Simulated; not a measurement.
Cr started on an In site in zincblende InP, 64 atoms, charge +3

All numbers come from an electronic-structure code (PAW, plane waves, no spin–orbit coupling) at the single k point (¼, ¼, ¼) without its symmetry partners. The atoms were relaxed with PBEsol in a fixed cell; other functionals are single points on those atoms unless said otherwise. The valence top and gap of the host come from its small cell on a dense mesh, with the band extrema sought between the mesh points, lined up by the mean potential, PBEsol gap 0.57 eV, HSE06 gap 1.44 eV. The charge correction uses an assumed dielectric constant of 12.5.

Relaxed structure:

```yaml
crystal:
  lattice:
    - [11.75602, 0.00000, 0.00000]
    - [0.00000, 11.75602, 0.00000]
    - [0.00000, 0.00000, 11.75602]
  atoms:
    - { symbol: In, position: [0.00010, 0.00008, 0.99953] }
    - { symbol: In, position: [0.00155, 0.00144, 0.49999] }
    - { symbol: In, position: [0.00151, 0.50047, 0.00102] }
    - { symbol: In, position: [0.00102, 0.49981, 0.49932] }
    - { symbol: In, position: [0.50044, 0.00159, 0.00105] }
    - { symbol: In, position: [0.49978, 0.00096, 0.49931] }
    - { symbol: In, position: [0.49979, 0.49977, 0.00056] }
    - { symbol: In, position: [0.24953, 0.24942, 0.00014] }
    - { symbol: In, position: [0.25232, 0.25233, 0.49763] }
    - { symbol: In, position: [0.25032, 0.75115, 0.00005] }
    - { symbol: In, position: [0.25206, 0.74883, 0.50179] }
    - { symbol: In, position: [0.75114, 0.25030, 0.00008] }
    - { symbol: In, position: [0.74907, 0.25180, 0.50186] }
    - { symbol: In, position: [0.75094, 0.75094, 0.00120] }
    - { symbol: In, position: [0.75011, 0.75009, 0.49604] }
    - { symbol: In, position: [0.24960, 0.00044, 0.24899] }
    - { symbol: In, position: [0.25057, 0.00042, 0.75091] }
    - { symbol: In, position: [0.25266, 0.49808, 0.25212] }
    - { symbol: In, position: [0.25192, 0.50211, 0.74844] }
    - { symbol: In, position: [0.75135, 0.00048, 0.25006] }
    - { symbol: In, position: [0.75096, 0.00145, 0.75042] }
    - { symbol: In, position: [0.74910, 0.50217, 0.25139] }
    - { symbol: In, position: [0.75047, 0.49647, 0.75008] }
    - { symbol: In, position: [0.00058, 0.24951, 0.24893] }
    - { symbol: In, position: [0.00049, 0.25049, 0.75094] }
    - { symbol: In, position: [0.00058, 0.75133, 0.25011] }
    - { symbol: In, position: [0.00161, 0.75087, 0.75027] }
    - { symbol: In, position: [0.49815, 0.25267, 0.25231] }
    - { symbol: In, position: [0.50221, 0.25192, 0.74828] }
    - { symbol: In, position: [0.50228, 0.74897, 0.25130] }
    - { symbol: In, position: [0.49654, 0.75034, 0.75004] }
    - { symbol: Cr, position: [0.49832, 0.49827, 0.49786] }
    - { symbol: P, position: [0.12457, 0.12445, 0.12412] }
    - { symbol: P, position: [0.12753, 0.12751, 0.62516] }
    - { symbol: P, position: [0.12760, 0.62539, 0.12722] }
    - { symbol: P, position: [0.12547, 0.62375, 0.62332] }
    - { symbol: P, position: [0.62539, 0.12754, 0.12728] }
    - { symbol: P, position: [0.62386, 0.12533, 0.62333] }
    - { symbol: P, position: [0.62388, 0.62374, 0.12494] }
    - { symbol: P, position: [0.60509, 0.60496, 0.60475] }
    - { symbol: P, position: [0.37504, 0.37494, 0.12423] }
    - { symbol: P, position: [0.38991, 0.38989, 0.61031] }
    - { symbol: P, position: [0.37572, 0.87330, 0.12638] }
    - { symbol: P, position: [0.37584, 0.87545, 0.62344] }
    - { symbol: P, position: [0.87336, 0.37565, 0.12640] }
    - { symbol: P, position: [0.87553, 0.37578, 0.62349] }
    - { symbol: P, position: [0.87543, 0.87537, 0.12509] }
    - { symbol: P, position: [0.87313, 0.87307, 0.62450] }
    - { symbol: P, position: [0.37497, 0.12464, 0.37454] }
    - { symbol: P, position: [0.37577, 0.12701, 0.87286] }
    - { symbol: P, position: [0.39016, 0.61100, 0.38951] }
    - { symbol: P, position: [0.37572, 0.62379, 0.87503] }
    - { symbol: P, position: [0.87346, 0.12697, 0.37526] }
    - { symbol: P, position: [0.87527, 0.12548, 0.87488] }
    - { symbol: P, position: [0.87552, 0.62385, 0.37534] }
    - { symbol: P, position: [0.87330, 0.62515, 0.87279] }
    - { symbol: P, position: [0.12467, 0.37496, 0.37451] }
    - { symbol: P, position: [0.12705, 0.37570, 0.87296] }
    - { symbol: P, position: [0.12713, 0.87335, 0.37532] }
    - { symbol: P, position: [0.12547, 0.87525, 0.87484] }
    - { symbol: P, position: [0.61111, 0.39004, 0.38966] }
    - { symbol: P, position: [0.62384, 0.37571, 0.87498] }
    - { symbol: P, position: [0.62386, 0.87546, 0.37527] }
    - { symbol: P, position: [0.62514, 0.87323, 0.87286] }
```

Chemical potentials μ are those of reference phases of the elements at zero temperature by the same functional (the usual solids, diamond for C, grey Sn, and the molecules H2, N2, O2, F2, Cl2, Br2 and S8).

| functional | E(defect) − E(host) − Σ nμ + q·E_VBM (eV) | monopole (eV) | alignment (eV) | formation energy at E_F = VBM (eV) | moment (μB) | wall time, shared host |
| --- | --- | --- | --- | --- | --- | --- |
| PBEsol | 1.87 | 1.25 | -0.37 | 2.75 | 0 (no spin) | 4.8 s on NVIDIA GB200 (relaxation) |
| HSE06 | 2.42 | 1.25 | -0.30 | 3.37 | 0 (no spin) | 30 s on NVIDIA GB200 |

Q: How does the monopole term follow by hand for this cubic cell?

A: q²·α·e²/(4πε₀)/(2εL) with the Madelung constant α = 2.837 and e²/4πε₀ = 14.40 eV·Å: 9 × 2.837 × 14.40 / (2 × 12.5 × 11.756) = 1.25 eV.

HSE06 one-electron levels near the gap (the ten most localised at most), from the host's valence top, not corrected for the charge's images:

```csv
level (eV),spin,filling,atoms sharing it,element of the atom with most weight
0.39,both,0.00,4.4,Cr
0.39,both,0.00,4.4,Cr
1.10,both,0.00,5.9,Cr
1.30,both,0.00,6.0,Cr
1.30,both,0.00,6.0,Cr
```

The runs had no spin polarisation though PBEsol leaves holes or close levels at the Fermi level; a state of higher spin may be lower.

All elements are taken at their own reference at once; growth conditions shift these energies, within the limits that competing phases set.

One k point and a cell of this size can leave errors of several tenths of an eV in such numbers.
